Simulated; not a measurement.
The calculation used DFT PBE, scalar-relativistic, plane waves, PAW. Settings: cutoff 420 eV, Γ-centred meshes spaced at most about 0.3 Å⁻¹, and about 0.25 Å⁻¹ or finer for metals (2π included), Gaussian smearing. No spin polarisation.

All energies are static (0 K, no zero-point motion).

Compare these two cells of Sn2PdSe5, each relaxed at this level.

A. Space group Cmcm (No. 63), orthorhombic, a = 4.105 Å, b = 14.810 Å, c = 16.581 Å. Around Sn lie 6 Se at 2.68–2.87 Å; Pd has 4 Se at 2.39–2.46 Å; Se on a site of symmetry m has 1 Pd at 2.46 Å and 2 Sn at 2.78 Å; around Se on a site of symmetry m2m lie 2 Pd at 2.39 Å and 2 Sn at 2.87 Å; around Se on a second site of symmetry m lie 3 Sn at 2.68–2.82 Å.

B. Space group Cmcm (No. 63), orthorhombic, a = 5.534 Å, b = 13.388 Å, c = 12.220 Å. Around Sn lie 6 Se at 2.70–2.84 Å; around Pd lie 4 Se at 2.52–2.54 Å and 2 Se at 2.78 Å; Se on a site of symmetry m has 1 Pd at 2.54 Å and 3 Sn at 2.83–2.84 Å; Se on a second site of symmetry m has 1 Pd at 2.52 Å and 2 Sn at 2.70–2.76 Å; around Se on a site of symmetry m2m lie 2 Sn at 2.78 Å and 2 Pd at 2.78 Å.

Problem. Which form is favoured at zero pressure, and by what margin per atom?

Solution. A is lower, by 49 meV/atom. A has space group Cmcm (No. 63), 31.5 Å³/atom and no gap on its mesh; B has space group Cmcm (No. 63), 28.3 Å³/atom and no gap. Counting Se atoms around Pd and Sn (those within 1.25 times the shortest such distance or 1.15 times the sum of covalent radii, 1.27 where that leaves under three; a plus sign parts nearer from farther groups), A has Sn 6, Pd 4 and B has Sn 6, Pd 4+2. Both come from invented guesses.

Weakly bound directions are ill-defined at this level, which has no dispersion term (Cmcm at 31.5 Å³/atom), and this can change margins and order among such cells. Cells relaxed within their symmetry can be saddle points.
